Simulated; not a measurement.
## Relaxing ThN in the WC-type structure

Computed with an electronic-structure code (plane waves, PAW, 420 eV cutoff): PBEsol, scalar-relativistic, no spin polarisation, 10×10×10 k-mesh, Gaussian smearing of 0.05 eV. The datasets are the program's generated set soft_2.

This is a trial structure; measured cells of the compound in the Crystallography Open Database are in space group Fm-3m (rock salt).

The start:

```cif
data_structure
_symmetry_space_group_name_H-M 'P 1'
_symmetry_Int_Tables_number 1
_cell_length_a 3.4926
_cell_length_b 3.4926
_cell_length_c 3.4086
_cell_angle_alpha 90.000
_cell_angle_beta 90.000
_cell_angle_gamma 120.000
_cell_volume 36.01
loop_
_atom_site_label
_atom_site_type_symbol
_atom_site_fract_x
_atom_site_fract_y
_atom_site_fract_z
_atom_site_occupancy
Th1 Th 0.00000 0.00000 0.00000 1
N1 N 0.66667 0.33333 0.50000 1
```

The first steps of the search for zero pressure:

| run | level | k-mesh | kind | V (Å³/atom) | P (GPa) | gap on the mesh (eV) |
| --- | --- | --- | --- | --- | --- | --- |
| 1 | PBEsol | 6×6×6 | fixed cell | 18.00 | -11.2 | metal |
| 2 | PBEsol | 6×6×6 | shape and atoms relaxed, volume fixed | 18.00 | -10.6 | metal |

(1) At which volume does PBEsol reach zero pressure?

Answer:

(1) 16.69 Å³/atom, about 7.3 % under the start.

The steps that followed:

| run | level | k-mesh | kind | V (Å³/atom) | P (GPa) | E − E(final) (meV/atom) | gap on the mesh (eV) |
| --- | --- | --- | --- | --- | --- | --- | --- |
| 3 | PBEsol | 6×6×6 | shape and atoms relaxed, volume fixed | 17.10 | -3.7 | – | metal |
| 4 | PBEsol | 6×6×6 | shape and atoms relaxed, volume fixed | 16.71 | -0.1 | – | metal |
| 5 | PBEsol | 10×10×10 | shape and atoms relaxed, volume fixed | 16.71 | -0.2 | 0.0 | metal |
| 6 | PBEsol | 10×10×10 | shape and atoms relaxed, volume fixed | 16.64 | 0.5 | 0.1 | metal |
| 7 | PBEsol | 10×10×10 | shape and atoms relaxed, volume fixed | 16.69 | 0.0 | 0.0 | metal |

The cell is relaxed to zero pressure at this level.

The final structure (symmetry read at 0.01 Å). Symmetry: P-6m2, No. 187, hexagonal system. Conventional cell: a = 3.451 Å, b = 3.451 Å, c = 3.236 Å, α = 90.00°, β = 90.00°, γ = 120.00°. Around Th (site symmetry -6m2) lie 6 N at 2.57 Å. N (site symmetry -6m2) has 6 Th at 2.57 Å as nearest neighbours. (Shells end 15 % past the nearest neighbour.)

- At the final geometry the gap, band path included, is zero (metallic).
- The equation of state gives B0 = 161 GPa and B0′ = 3.6.
- Against the elements' standard states, run alike and uncorrected, the formation energy is -1.25 eV/atom.
- The runs in the table took roughly 2.1 core-minutes.

**Reading the result.**

The calculation's cell holds 17 valence electrons, an odd number. Without magnetic order each band takes two, so one stays part-filled and the crystal must be a metal. (Only strong correlation, outside this picture, could make a Mott insulator of it.) A formal count (Th⁴⁺, N³⁻) leaves 1 electron a formula unit beyond the anions' closed shells. It goes into the bands above the anion p states, which fits the metal found.

Scalar-relativistic only: spin–orbit splittings of the heavy atoms' levels are missing. Spin polarisation wasn't tried.
